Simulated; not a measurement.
AlP:

```xyz
2
Lattice="0.0000 2.8213 2.8213 2.8213 0.0000 2.8213 2.8213 2.8213 0.0000" Properties=species:S:1:pos:R:3 pbc="T T T"
Al    2.8213    2.8213    2.8213
P     0.0000    0.0000    0.0000
```

The cell was built by a generator and needn't be a form met in nature.

| Item | Value |
| --- | --- |
| Program | unnamed code |
| Task | relaxation of cell and atoms |
| Functional | PBE |
| Dispersion | D4 |
| Potentials or basis | built-in PAW |
| Cutoff | 420 eV (not typed: the program's choice for these potentials) |
| k mesh | 8 × 8 × 8 |
| Occupations | fermi-dirac, width 0.05 eV |
| Spin | no spin polarisation |

At the start: volume 22.46 Å³/atom.

**Question.** Where does the relaxation end?

**Answer.** It ends after 6 steps and the volume is 15.74 Å³/atom (-29.9 %); space group Fm-3m (No. 225, to 0.05 Å).

The path:
```csv
step,energy change (eV),largest force (eV/Å),volume (Å³)
1,0.0000,0.0000,44.91
2,-0.6615,0.0000,38.66
3,-1.0363,0.0000,33.01
4,-1.0559,0.0000,30.86
5,-1.0604,0.0000,31.49
6,-1.0597,0.0000,31.49
```

Final structure:
```
Al P
1.0
     0.00000    2.50626    2.50626
     2.50626    0.00000    2.50626
     2.50626    2.50626    0.00000
Al P
1 1
Direct
  0.50000 0.50000 0.50000
  0.00000 0.00000 0.00000
```

Caveat: the volume moved by over 15 %; the plane-wave basis is chosen anew once the cell has moved, so the energies of steps on either side of that aren't comparable; pairwise dispersion overbinds metals, which lowers pressure and volume.

Cost: the PBE+D4 cell relaxation behind this (2 atoms in its input) took 3.6 s on 2 threads of Arm Neoverse V2, with a peak memory of 0.28 GiB. Command: `dft run input.yaml --threads 2 --pin off --max-ram 5632MiB --backend cpu --events-out ev --progress --plain --runs-dir out`. The host was shared, so the time is rough. The program was a development build.
